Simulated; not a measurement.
input.yaml

```yaml
crystal:
  lattice:
    - [2.4449954633, 0.0, 0.0]
    - [-1.2224977317, 2.1174281834, 0.0]
    - [0.0, 0.0, 6.6104633561]
  atoms:
    - { symbol: C, position: [1.0, 1.0, 0.25] }
    - { symbol: C, position: [0.0, 0.0, 0.75] }
    - { symbol: C, position: [0.3333333333, 0.6666666667, 0.25] }
    - { symbol: C, position: [0.6666666667, 0.3333333333, 0.75] }
hamiltonian:
  xc: lda
  pseudopotentials:
    kind: paw
    paw:
      C: "pseudopotentials/C.paw"
basis:
  ecutwfc: 600
  fft_grid_basis: typed
kpoints:
  mp_grid: { grid: [15, 15, 5], shift: [0, 0, 0] }
magnetization:
  spin_polarized: false
scf:
  occupations: { method: fermi_dirac, width: 0.05 }
  lower_state_search: "off"
output:
  stress: true
```

Terminal output

```
Warning: the record states the generating functional pbe (its physics header spells it `PBE`), which answers neither for hamiltonian.xc's functional nor for the lda family's — results may be inconsistent (PPs are generated against a specific XC)
Engine: dft, aarch64-unknown-linux-gnu
Pseudopotentials: kind: paw
Pseudopotential: C, paw, valence charge 4, recommended cutoff 420 eV (normal) 
Functional definition: SPW92
  exchange = slater_x
  correlation = pw_c
Crystal: 4 atoms, lattice volume = 34.223 Å³
Basis set: ecut = 600 eV, 1131 PW (Γ)
Bands: 12, of which v1, the nominal top of the filled ones, is band 8 counted from 1 (7 counted from 0)
Symmetry: 24 space group operations
Space group: P63/mmc (ITA 194), of the structure as read, at distance tolerance 3.2e-5 Å
k-points: 81 of 1125
Non-local potential: C, projectors of the file, l = 0: 2, l = 1: 2, l = 2: 1
PAW form: soft (Blöchl's): semilocal exchange-correlation on the pseudo side does not see the compensation charge
PAW frozen core: C, regenerated for the run's functional, and the local potential with it (the file was generated under x = pbe(κ = 0.804, μ = 0.2195149727645171), c = pbe(β = 0.06672455060314922))
PAW one-centre angular grid: C, 110 points (default); XC on 64 Gauss nodes
Initial density: superposition of atomic densities (neutral atoms: chi_scale 0, normalization atom), corrected by the library's trained network
Initial wavefunctions: pseudopotential atomic-orbital guess
Functional: x = slater, c = lda
SCF iter   1: F=—  HF=-971.949336 eV  |F-HF|=—  |Δ(HF+E_count)|=         —  Δρ=6.38e-3  dr2=4.72e-3  ethr=1.77e-3  ⟨swp⟩=5.8  Hψ=5324  notcnv=0
SCF iter   2: F=—  HF=-971.948878 eV  |F-HF|=—  |Δ(HF+E_count)|=   4.58e-4  Δρ=3.55e-3  dr2=1.77e-3  ethr=2.95e-5  ⟨swp⟩=1.2  Hψ=1669  notcnv=0
SCF iter   3: F=—  HF=-971.948551 eV  |F-HF|=—  |Δ(HF+E_count)|=   3.28e-4  Δρ=2.13e-4  dr2=8.17e-6  ethr=1.10e-5  ⟨swp⟩=1.0  Hψ=977  notcnv=0
SCF iter   4: F=—  HF=-971.948553 eV  |F-HF|=—  |Δ(HF+E_count)|=   2.03e-6  Δρ=5.62e-5  dr2=4.85e-7  ethr=5.11e-8  ⟨swp⟩=2.2  Hψ=1530  notcnv=0
iter 5 did not close the SCF: its close was put off for the readings that it lacked (scf_convergence_deferred on its scf_iter line)
SCF iter   5: F=-971.948553 eV  HF=-971.948553 eV  |F-HF|=7.51e-8  |Δ(HF+E_count)|=   3.53e-7  Δρ=1.84e-5  dr2=9.67e-8  ethr=3.03e-9  ⟨swp⟩=2.0  Hψ=1610  notcnv=0
SCF iter   6: F=-971.948553 eV  HF=-971.948553 eV  |F-HF|=2.02e-9  |Δ(HF+E_count)|=   2.59e-8  Δρ=3.27e-6  dr2=2.75e-9  ethr=6.04e-10  ⟨swp⟩=2.4  Hψ=3746  notcnv=0
SCF 1 converged in 6 iterations: F = -971.948553 eV  dr2 = 2.75e-9
SCF converged after 6 iterations
Free energy (F): -971.948553 eV
Harris-Foulkes:  -971.948553 eV  (|F-HF|=2.02e-9)
Internal energy: -971.947301 eV  (E = F + TS)
E sigma→0 (E₀):  -971.947927 eV
Entropy (-TS):   -0.001252 eV (-0.313 meV/atom)
Fermi energy:    7.028565 eV
--- Per-component energies (eV) ---
  E_band       = -33.335440
  E_kinetic    = 366.034425
  E_local      = -605.347129  (includes V_loc(G=0)·N_el)
  E_nonlocal   = 114.505929
  E_hartree    = 179.828353
  E_xc         = -190.691434
  E_vxc        = -237.107775  (∫ρ·V_xc dr)
  E_paw        = -367.912639  (= ΣΔE_a)
  E_vpaw       = -31.077326  (= ΣTr[D̂ρ^β])
  E_aug_tail   = 0.000007  (compensation charges beyond the density's cutoff)
  E_ewald      = -468.616144
  E_core_change = 0.251330  (= ΣΔE_core)
  E_smearing   = -0.001252  (= −TS)
  E_closure    = 0.000000  (closes the sum)
  Σ components = -971.948553   (vs F -971.948553, Δ=0.00e0)
--- Stress (GPa, compression-positive) ---
       -0.038000      -0.000000       0.000000
       -0.000000      -0.038000       0.000000
        0.000000       0.000000       0.141171
  P = ⅓ Tr σ = 0.0217 GPa (0.217 kbar)
```

Launched by

```sh
dft run input.yaml --threads 2 --pin off --max-ram 5120MiB --backend cpu --events-out ev --progress --plain --runs-dir out
```

On 2 threads of Arm Neoverse V1 (shared host) this took about 1.5 s of wall time and 2.8 s of CPU time, with 0.31 GiB at the peak.
